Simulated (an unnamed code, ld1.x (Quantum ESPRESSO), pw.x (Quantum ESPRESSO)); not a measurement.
From atom to crystal: TM potential for Os

osmium, norm-conserving Troullier–Martins (Kleinman–Bylander form), made with ld1.x (Quantum ESPRESSO) 7.5 (PBE, scalar-relativistic). Core [Xe] 4f14, reference 5d6 6s2 6p0. Waves: 6s (bound): rc 1.80 bohr; 6p (bound, empty): rc 3.50 bohr; 5d (bound): rc 1.55 bohr. Local part: all-electron potential smoothed inside 2.65 bohr (lloc = -2). Core correction: none.

Atomic tests: cutoffs needed: 35 Ry and 80 Ry (the cutoffs (Ry, on a coarse ladder) from which the occupation-weighted sum of valence levels, in a spherical-Bessel basis at the reference potential, stays within 10 and 1 mRy of its value at 400 Ry); ghost test: no extra level below or beside the all-electron valence levels (s, p, d, f tested) (spherical-Bessel basis up to 400 Ry, 20 bohr box); largest excitation error: +78 meV (all-electron minus pseudo) for 5d6 6s0 6p0, out of 7 test configurations.

Crystal test: sc Os in pw.x 7.5, no spin, 13³ k-points, Fermi–Dirac smearing 0.01 Ry, cutoffs 100/400 Ry. The reference is all-electron LAPW (unnamed code) with the same functional, mesh and smearing; V0 and B0 come from Birch–Murnaghan fits to the pressures at five volumes. Errors are pseudo minus all-electron; Δ is the rms difference of the E(V) curves that follow from these fits, minima aligned, over ±6 % about the mean V0. Mesh and smearing are coarse, so the numbers serve the comparison and aren't converged zero-temperature values; the lattice is a test structure that the element need not adopt.

All-electron: a0 = 2.558 Å (V0 = 16.75 Å³/atom), B0 = 267.5 GPa.

How far does the potential miss the all-electron equation of state?

mean pressure error (GPa): +7.45; a0 (Å): 2.581; a0 error (%): +0.89; B0 error (%): -2.3; Δ (meV/atom): 26.1. The largest radius (3.50 bohr) exceeds half the bond length (2.42 bohr), so the spheres overlap, which is one possible source of error among others. This is a poor potential for the solid.

| V (Å³/atom) | P all-electron (GPa) | P pseudo (GPa) |
| --- | --- | --- |
| 15.904 | 15.62 | 24.55 |
| 16.322 | 7.31 | 15.43 |
| 16.741 | 0.11 | 7.48 |
| 17.160 | -6.14 | 0.57 |
| 17.578 | -11.55 | -5.44 |

At the middle volume, how do free energy and pressure move when the wave cutoff is lowered (ecutrho kept at four times it)?

```csv
cutoff (Ry),shift of F (meV/atom),shift of P (GPa)
45,+49.9,+0.17
60,+23.1,-0.65
80,+3.9,+0.17
```

The run at the middle volume (84 k-points, 7 iterations) took about 11 s on one core of a shared host (Neoverse-V1, 32 threads, 247 GiB, load 41).
